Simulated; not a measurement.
Method: r2SCAN, collinear spin; PAW, plane waves to 500 eV, 4×4×4 Γ-centred mesh, fermi-dirac occupations (width 0.1 eV), atoms fixed.

Computed maps in the lattice plane spanned by b (left to right, 4.23 Å, 13 points from zero) and c (bottom to top, 4.23 Å, 13 points from zero), 90° apart, at height 0.000 along a. The fields are smooth PAW ones with compensation charges, not the true ones near nuclei.

Valence density. Digits on a logarithmic scale: 0 up to 0.03 e/Å³, each further digit a factor of 1.6, 9 from 1.3 e/Å³ up:
```
9995799997599
9964579975469
6543345543345
7753112211357
9974100001479
9995200002599
9995200002599
9974100001479
7753112211357
6543345543345
9964579975469
9995799997599
9996799997699
```

Spin density. Ten even steps from '0' (0.00 e/Å³) to '9' (11.90 e/Å³):
```
3100000000001
0000000000000
0000000000000
0000000000000
0000000000000
0000000000000
0000000000000
0000000000000
0000000000000
0000000000000
0000000000000
3100000000001
9300000000003
```

Q: The cell is KCoF3. Which atoms lie within 0.2 Å of this plane, and where (fractions of b and c)?

A: Co at (0.00, 0.00), F at (0.50, 0.00), F at (0.00, 0.50). The whole cell:
```
CELL_PARAMETERS angstrom
4.22644 0.00000 0.00000
0.00000 4.22644 0.00000
0.00000 0.00000 4.22644
ATOMIC_POSITIONS crystal
Co 0.00000 0.00000 0.00000
F 0.50000 0.00000 0.00000
F 0.00000 0.50000 0.00000
F 0.00000 0.00000 0.50000
K 0.50000 0.50000 0.50000
```

Magnetic state (reached from a saved solution, and it need not be the lowest): Co1 up.

Origin: a known structure type with other elements, at an estimated volume, so it need not be a known compound.

Run time: the run behind this (5 atoms in its input) took 56 s (wall time) on one thread (processor not recorded). The program was a development build.
